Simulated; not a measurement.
Theory: DFT PBE, scalar-relativistic, plane waves, PAW. Settings: cutoff 420 eV, Γ-centred meshes spaced at most about 0.3 Å⁻¹, and about 0.25 Å⁻¹ or finer for metals (2π included), Gaussian smearing. No spin polarisation.

Temperature and zero-point effects are left out.

Problem. Order these relaxed structures of Li2Ge2N3 by energy, lowest first, with the energy over the lowest of them.
A. Space group C2/m (No. 12), monoclinic, a = 10.311 Å, b = 3.095 Å, c = 5.366 Å, β = 108.5°. Li is surrounded by 3 N at 2.19–2.21 Å and 2 N at 2.37 Å; Ge has 4 N at 1.88–2.04 Å; N on a site of symmetry 2/m is surrounded by 2 Ge at 1.88 Å and 4 Li at 2.19 Å; around N on a site of symmetry m lie 3 Ge at 1.95–2.04 Å, 1 Li at 2.21 Å and 2 Li at 2.37 Å.
B. Space group C2/m (No. 12), monoclinic, a = 10.533 Å, b = 2.936 Å, c = 5.232 Å, β = 111.8°. Li has 3 N at 2.09–2.12 Å, 2 Li at 2.45 Å, 3 Ge at 2.60–2.80 Å and 2 N at 2.67 Å; around Ge lie 5 N at 2.00–2.14 Å and 3 Li at 2.60–2.80 Å; around N on a site of symmetry 2/m lie 4 Ge at 2.14 Å; around N on a site of symmetry m lie 3 Ge at 2.00–2.02 Å and 3 Li at 2.09–2.12 Å.
C. Space group C2/m (No. 12), monoclinic, a = 11.152 Å, b = 3.224 Å, c = 5.047 Å, β = 108.3°. Li has 3 N at 2.03–2.11 Å and 1 N at 2.32 Å; around Ge lie 4 N at 1.93–2.03 Å; N on a site of symmetry 2/m is surrounded by 2 Ge at 1.93 Å and 4 Li at 2.11 Å; N on a site of symmetry m has 3 Ge at 1.94–2.03 Å, 1 Li at 2.03 Å and 1 Li at 2.32 Å.

Solution. C (0 meV/atom), A (48 meV/atom), B (78 meV/atom). Counting N atoms around Ge and Li (those within 1.25 times the shortest such distance or 1.15 times the sum of covalent radii, 1.27 where that leaves under three; a plus sign parts nearer from farther groups): C has Li 3+1, Ge 4; A has Li 5, Ge 4; B has Li 3, Ge 5. Origin: A and B, invented; C, invented, then shaken at random and relaxed again. The lowest form computed isn't among them: it has space group Imm2 (No. 44), 11.9 Å³/atom and lies 28 meV/atom below the best shown.

In C2/m at 12.3 Å³/atom, C2/m at 11.6 Å³/atom, C2/m at 10.7 Å³/atom an odd number of electrons in the primitive cell allows no gap without spin; a larger cell or a magnetic state could open one. Cells relaxed within their symmetry can be saddle points. Some candidate types were left out of the draw beforehand, so a known form may be missing.
